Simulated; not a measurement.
A generator proposed this cell of YB7.

```
Y B
1.0
     0.00000    3.33899    3.33899
     3.33899    0.00000    3.33899
     3.33899    3.33899    0.00000
Y B
1 7
Direct
  0.50000 0.50000 0.50000
  0.00000 0.00000 0.00000
  0.00000 0.50000 0.00000
  0.50000 0.00000 0.00000
  0.00000 0.50000 0.50000
  0.50000 0.00000 0.50000
  0.00000 0.00000 0.50000
  0.50000 0.50000 0.00000
```

Computed with DFT PBE, scalar-relativistic, plane waves, PAW. Cutoff 420 eV; k points 4×4×4 on the computed 8-atom cell (Γ-centred); Gaussian smearing, width 0.10 eV; no spin polarisation.

The zero of energy is the elements' standard structures at the same level; no fitted shifts are applied.

Question: How far from equilibrium is it?

Answer: The pressure is 1.4 GPa (it wants to expand), the largest force is 0.00 eV/Å (symmetry fixes the atoms), and the energy is +1.87 eV/atom against the elements. The shortest distance is 2.36 Å.

Question: How much does it gain on relaxing, and where does it end?

Answer: Relaxing gains under 0.1 eV/atom (the start's value is from the coarse mesh, so the gain is rough) in 4 ionic steps and ends at +1.81 eV/atom on the finer mesh. The symmetry stays Fm-3m (No. 225). The volume per atom grows by 1.0 %, from 9.3 to 9.4 Å³. The shortest distance goes from 2.36 Å (Y–B and B–B) to 2.37 Å (Y–B and B–B). Conventional cell: a = 6.700 Å. Around Y lie 12 B at 2.37 Å; B on a site of symmetry m-3m is surrounded by 12 B at 2.37 Å (long contacts); B on a site of symmetry mmm has 10 B at 2.37 Å and 2 Y at 2.37 Å.

The last run used a 10×10×10 mesh for its 8-atom cell and Gaussian smearing of 0.10 eV. The relaxation can't lower the symmetry of the start. Symmetry constrained the relaxation, so the result can be a saddle point.

Wall-clock times with 8 atoms in the input, where recorded: PBE single point, 1.2 s; PBE cell relaxation, 19 s. They ran on one thread of Arm Neoverse V2. Launch command: `dft run input.yaml --threads 1 --pin off --max-ram 2048MiB --backend cpu --events-out ev --progress --plain --runs-dir out`. This isn't a like-for-like benchmark. The hosts were shared, so the times are rough. The program was a development build.
